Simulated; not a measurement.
# Structure search for Ti₂W₃

All numbers below come from an electronic-structure code, DFT PBE, scalar-relativistic, plane waves, PAW. All cells share a 420 eV cutoff and Γ-centred k meshes spaced at most about 0.3 Å⁻¹ (about 0.25 or finer for metals, 2π included). No spin polarisation.

The zero of energy is the elements' standard structures at the same level; no fitted shifts are applied.

Temperature and zero-point effects are left out. Only the structures computed here compete, so a lower one can exist. For metals, differences of a few meV/atom aren't resolved. Spin–orbit coupling, which can matter for W, is left out.

Invented guesses were relaxed alike, and ends that match in structure were merged. ΔE counts from the first row. Coordination counts all near atoms (those within 1.25 times the shortest distance at each site; a plus sign parts nearer from farther groups). The ends were matched against large subsets of the Crystallography Open Database and the Materials Project, so a missing match doesn't prove that a structure is unreported.

| # | reached from | type and space group | atoms | Å³/atom | coordination | ΔE (meV/atom) | gap on mesh (eV) | in databases | checks |
| --- | --- | --- | --- | --- | --- | --- | --- | --- | --- |
| 1 | Ti and W ordered on bcc sites | R-3m (No. 166) | 5 | 16.1 | Ti 8+6, W 8+6 | 0 | 0.00 | no match | - |
| 2 | Ti and W ordered on bcc sites | Fmmm (No. 69) | 5 | 16.2 | Ti 8+6, W 8+6 | 38 | 0.00 | no match | - |
| 3 | Ti and W ordered on bcc sites | I4/mmm (No. 139) | 5 | 16.3 | Ti 14, W 8+6 | 59 | 0.00 | no match | - |
| 4 | Ti and W ordered on bcc sites | Fmmm (No. 69) | 5 | 16.5 | Ti 14, W 8+6 | 67 | 0.00 | no match | unstable against strain |
| 5 | Ti and W ordered on bcc sites | I4/mmm (No. 139) | 5 | 16.1 | Ti 8+6, W 8+6 | 72 | 0.00 | no match | - |
| 6 | Ti and W ordered on hcp sites | P6_3/mmc (No. 194) | 10 | 16.6 | Ti 12, W 12 | 397 | 0.00 | no match | - |

The lowest: Space group R-3m (No. 166), trigonal, a = 4.499 Å, c = 13.798 Å. Ti has 5 W at 2.73–2.80 Å, 3 Ti at 2.79 Å and 6 W at 3.16–3.18 Å; around W on a site of symmetry 3m lie 4 W at 2.68–2.77 Å, 4 Ti at 2.73–2.76 Å, 3 Ti at 3.18 Å and 3 W at 3.23 Å; W on a site of symmetry -3m has 6 W at 2.77 Å, 2 Ti at 2.80 Å and 6 Ti at 3.16 Å. Its energy over the elements is −0.06 eV/atom. A negative formation energy is needed for stability but isn't enough: competing phases decide. An observed structure of this formula, if there is one, may be missing.

```cif
data_structure
_symmetry_space_group_name_H-M 'R-3m:H'
_symmetry_Int_Tables_number 166
_cell_length_a 4.4990
_cell_length_b 4.4990
_cell_length_c 13.7977
_cell_angle_alpha 90.000
_cell_angle_beta 90.000
_cell_angle_gamma 120.000
_cell_volume 241.86
loop_
_atom_site_label
_atom_site_type_symbol
_atom_site_symmetry_multiplicity
_atom_site_Wyckoff_symbol
_atom_site_fract_x
_atom_site_fract_y
_atom_site_fract_z
_atom_site_occupancy
Ti1 Ti 6 c 0.66667 0.33333 0.13023 1
W1 W 6 c 0.33333 0.66667 0.06962 1
W2 W 3 a 0.00000 0.00000 0.00000 1
```

The second: Space group Fmmm (No. 69), orthorhombic, a = 3.177 Å, b = 4.537 Å, c = 22.448 Å. Ti is surrounded by 4 W at 2.75–2.77 Å, 4 Ti at 2.77 Å, 2 Ti at 3.18 Å and 4 W at 3.19–3.21 Å; around W on a site of symmetry mm2 lie 6 W at 2.72–2.77 Å, 2 Ti at 2.77 Å, 4 W at 3.17–3.18 Å and 2 Ti at 3.21 Å; around W on a site of symmetry mmm lie 4 Ti at 2.75 Å, 4 W at 2.77 Å, 2 W at 3.18 Å and 4 Ti at 3.19 Å. Counting all near atoms, the first and the second both have Ti 8+6, W 8+6. Shaken at random and relaxed again, row 1 came back. Shaken at random and relaxed again, row 2 came back. Shaken at random and relaxed again, row 3 came back. Shaken at random and relaxed again, row 4 came back. Cells without such a test can be saddle points. Some types were kept out of the candidates beforehand, so the set may lack a known form.
